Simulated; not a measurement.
Method: DFT PBE, scalar-relativistic, plane waves, PAW. Several structures of TiAl2N3 were relaxed, and the powder pattern of one of them was computed from 10° to 70° in 2θ (λ = 1.5406 Å; lines under 1 % are left out).

Cu Kα1 powder pattern (kinematic, no thermal factors).
2θ (°) (relative intensity): 14.03 (15), 28.27 (6), 31.47 (11), 37.51 (63), 42.98 (53), 43.88 (100), 46.30 (3), 47.62 (3), 53.02 (3), 60.33 (1), 63.10 (58), 63.80 (28)

Question: Which structure gives it?
A. Space group P3m1 (No. 156), trigonal, a = 3.150 Å, c = 7.827 Å. Ti is surrounded by 4 N at 1.97–2.03 Å; Al on its first site is surrounded by 4 N at 1.91–1.93 Å; N on its first site has 3 Al at 1.91 Å and 1 Ti at 2.03 Å; 3 more sites not described.
B. Space group P6_3mc (No. 186), hexagonal, a = 3.164 Å, c = 15.566 Å. Ti has 4 N at 1.97–2.07 Å; Al on its first site has 4 N at 1.91–1.92 Å; N on its first site is surrounded by 1 Al at 1.92 Å and 3 Ti at 1.97 Å; 3 more sites not described.
C. Space group I4/mmm (No. 139), tetragonal, a = 2.915 Å, c = 12.616 Å. Ti is surrounded by 6 N at 2.06–2.16 Å, 4 Ti at 2.92 Å and 8 Al at 2.96 Å; Al is surrounded by 6 N at 2.02–2.13 Å, 8 Al at 2.91–2.92 Å and 4 Ti at 2.96 Å; N on a site of symmetry 4/mmm is surrounded by 4 Ti at 2.06 Å and 2 Al at 2.13 Å; 1 more site not described.

Answer: C. Its strongest line, at 2θ = 43.88°, has d = λ/(2 sin θ) = 2.061 Å and is the (1 1 0) reflection of the conventional I4/mmm cell with a = 2.915 Å, c = 12.616 Å. The others have their strongest lines at 34.8° (A); 37.1° (B).

The cells needn't be stable.
